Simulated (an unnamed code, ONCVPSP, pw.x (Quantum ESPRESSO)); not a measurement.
What a changed setting does to a pw.x run (bcc Si)

Potential: optimised norm-conserving Vanderbilt (ONCV), ONCVPSP 4.0.1.1 (patched build), LDA (Perdew-Wang 92); core [Ne], reference 3s2 3p2; waves: 3s: rc 1.85 bohr, ncon 4, nbas 9, qcut 3.3 1/bohr, 1 projector; 3p: rc 1.90 bohr, ncon 4, nbas 8, qcut 4.5 1/bohr, 2 projectors, debl 3.8 Ha; d scattering state at 0.11 Ha: rc 1.50 bohr, ncon 4, nbas 8, qcut 6.4 1/bohr, 2 projectors, debl 0.3 Ha; local part: polynomial inside 1.10 bohr (lpopt 5, dvloc0 0 Ha); core correction: none.

The reference run (k-mesh 15³, cutoffs 145/580 Ry, Fermi–Dirac 0.01 Ry, mixing_beta 0.4, conv_thr 1e-9, no spin) gives -0.89 GPa at 14.087 Å³/atom, where all-electron LAPW gives 0.22 GPa. This run, with its own iteration cap, changes startingwfc to atomic.

```
&control
  calculation='scf', prefix='x', pseudo_dir='./', outdir='./tmp', tstress=.true., disk_io='none'
/
&system
  ibrav=0, nat=1, ntyp=1, ecutwfc=145, ecutrho=580, nbnd=9,
  occupations='smearing', smearing='fd', degauss=0.01
/
&electrons
  conv_thr=1e-09, mixing_beta=0.4, electron_maxstep=60, startingwfc='atomic'
/
ATOMIC_SPECIES
Si 1.0 Si.UPF
CELL_PARAMETERS angstrom
  -1.52143303 1.52143303 1.52143303
  1.52143303 -1.52143303 1.52143303
  1.52143303 1.52143303 -1.52143303
ATOMIC_POSITIONS crystal
Si 0.0000 0.0000 0.0000
K_POINTS automatic
15 15 15 0 0 0
```

```bash
pw.x < Si.scf.in > Si.scf.out
```

How does the run end?

It converges in 5 iterations; the free energy moves by +0.0 meV/atom and the pressure by +0.00 GPa. The result is that of the reference run.

```
Message from routine setup:
     using ibrav=0 with symmetry is DISCOURAGED, use correct ibrav instead
     lattice parameter (alat)  =       4.9798  a.u.
     unit-cell volume          =      95.0638 (a.u.)^3
     number of electrons       =         4.00
     number of Kohn-Sham states=            9
     kinetic-energy cutoff     =     145.0000  Ry
     charge density cutoff     =     580.0000  Ry
     scf convergence threshold =      1.0E-09
     Exchange-correlation= SLA  PW   NOGX NOGC
     number of k points=   120  Fermi-Dirac smearing, width (Ry)=  0.0100
     iteration #  1     ecut=   145.00 Ry     beta= 0.40
     total energy              =      -7.91492984 Ry
     estimated scf accuracy    <       0.00338346 Ry
     iteration #  2     ecut=   145.00 Ry     beta= 0.40
     total energy              =      -7.91467507 Ry
     estimated scf accuracy    <       0.00102565 Ry
     iteration #  3     ecut=   145.00 Ry     beta= 0.40
     total energy              =      -7.91471747 Ry
     estimated scf accuracy    <       0.00000487 Ry
     iteration #  4     ecut=   145.00 Ry     beta= 0.40
     total energy              =      -7.91471800 Ry
     estimated scf accuracy    <       0.00000011 Ry
     iteration #  5     ecut=   145.00 Ry     beta= 0.40
     the Fermi energy is    10.7073 ev
!    total energy              =      -7.91471802 Ry
     estimated scf accuracy    <          1.7E-10 Ry
     smearing contrib. (-TS)   =      -0.00183440 Ry
     The total energy is F=E-TS. E is the sum of the following terms:
     one-electron contribution =       4.64269911 Ry
     hartree contribution      =       0.02772229 Ry
     xc contribution           =      -2.45706551 Ry
     ewald contribution        =     -10.12623951 Ry
     convergence has been achieved in   5 iterations
          total   stress  (Ry/bohr**3)                   (kbar)     P=       -8.92
     Message from routine punch:
     Nothing written, as per user request (disk_io='none')
```

The run took about 52 s on one core of a shared host (Neoverse-N1, 64 threads, 124 GiB, load 61).

Quantum ESPRESSO was version 7.5.
